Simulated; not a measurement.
**Structures of CsRe: which is lowest?**

Plane-wave DFT with scalar-relativistic PAW potentials, cutoff 420 eV, Γ-centred meshes chosen by cell and gap, Gaussian smearing with energies taken to zero width. Every cell was relaxed (cell and atoms) in a run of its own, within the symmetry of its start. Functional: PBE.

Relaxed structures (starts from databases or built by putting these elements on another compound's sites):
A. Pnma, 8 atoms in the computed cell, a = 8.110 Å, b = 3.577 Å, c = 11.178 Å; sites (symmetry × multiplicity) Cs .m. × 4, Re .m. × 4; start: built
B. Pmma, 4 atoms in the computed cell, a = 3.994 Å, b = 3.209 Å, c = 11.580 Å; sites (symmetry × multiplicity) Cs mm2 × 2, Re mm2 × 2; start: built

Question: Rank them by energy. Could pressure change the order?

Answer:
```tsv
structure	group	E − E(lowest) (meV/atom)	V (Å³/atom)	gap on mesh (eV)
A	Pnma	0.0	40.53	0.00
B	Pmma	21.5	37.11	0.00
```

A is lowest, 21 meV/atom under B. B is denser by 3.42 Å³/atom, so pressure favours it: ΔE/ΔV, with ΔE in eV and 1 eV/Å³ = 160.2 GPa, gives about 1.0 GPa for equal enthalpy if both cells were rigid, a rough figure since the two compress differently. Other structures may lie lower than all of these, and vibrations aren't counted.

Spin-orbit coupling is left out, which matters for the bands of heavy elements.

Timing: two timed runs behind this (PBE cell relaxation; inputs of 4 to 8 atoms) took 3.8 min of wall time each, on one thread of Intel Xeon 6975P-C (Granite Rapids). Launch command: `dft run input.yaml --threads 1 --pin off --max-ram 2560MiB --backend cpu --events-out ev --progress --plain --runs-dir out`. The hosts were shared, and the program was a development build.
